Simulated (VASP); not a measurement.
MgCd2S3:

```xyz
6
Lattice="4.2255 0.0000 0.0000 -2.1128 3.6594 0.0000 0.0000 0.0000 10.0519" Properties=species:S:1:pos:R:3 pbc="T T T"
Mg    0.0000    0.0000    5.0259
Cd    2.1128    1.2198    7.5310
Cd    2.1128    1.2198    2.5209
S     0.0000    0.0000    0.0000
S     0.0000    2.4396    5.0259
S     0.0000    2.4396    0.0000
```

The cell was built by a generator and needn't be a form met in nature.

```yaml
Program: VASP 6.6.1
Task: relaxation of cell and atoms
Functional: PBE
Potentials_or_basis: VASP PAW PBE potentials, release 64 (Mg, Cd, S)
Cutoff: 520 eV
k_mesh: 4 × 4 × 2
Occupations: gaussian, width 0.15 eV
Spin: no spin polarisation
```

At the start: pressure -1.1 GPa; volume 25.91 Å³/atom.

Task: How do energy, volume and symmetry change on relaxing?

Result: Over 13 steps the energy falls by 55.4 meV/atom and the volume is 23.25 Å³/atom (-10.3 %); space group P-6m2 (No. 187, to 0.05 Å).

Step by step:
| step | energy change (eV) | largest force (eV/Å) | pressure (GPa) | volume (Å³) |
| --- | --- | --- | --- | --- |
| 1 | 0.0000 | 0.3770 | -1.07 | 155.43 |
| 2 | -0.0279 | 0.3718 | -0.08 | 151.59 |
| 3 | -0.0359 | 0.3775 | 0.44 | 149.06 |
| 4 | -0.0653 | 0.3724 | 0.28 | 148.31 |
| 5 | -0.1531 | 0.3176 | 0.00 | 146.02 |
| 6 | -0.2959 | 0.1469 | 0.35 | 141.20 |
| 7 | -0.1316 | 0.8254 | 2.69 | 130.55 |
| 8 | -0.3228 | 0.0341 | 0.38 | 139.03 |
| 9 | -0.3248 | 0.1652 | 0.50 | 137.29 |
| 10 | -0.3278 | 0.0202 | 0.53 | 138.13 |
| 11 | -0.3277 | 0.0843 | 0.51 | 137.90 |
| 12 | -0.3146 | 0.0008 | -1.26 | 142.68 |
| 13 | -0.3327 | 0.0523 | -0.25 | 139.48 |

Final structure:
```
Mg Cd S
1.0
     4.30732    0.00000    0.00000
    -2.15366    3.73025    0.00000
     0.00000    0.00000    8.68067
Mg Cd S
1 2 3
Direct
  0.00000 0.00000 0.50000
  0.66667 0.33333 0.78852
  0.66667 0.33333 0.21148
  0.00000 0.00000 0.00000
  0.33333 0.66667 0.50000
  0.33333 0.66667 0.00000
```

Caveat: the k mesh is coarse (spacing up to 0.43 Å⁻¹), so the values aren't converged.

Run time: the PBE cell relaxation behind this (6 atoms in its input) took 2 min on one MPI rank of Intel Xeon Platinum 8488C (Sapphire Rapids). The command was `mpirun -np 1 vasp_std > vasp.out`. The host was shared with other jobs.
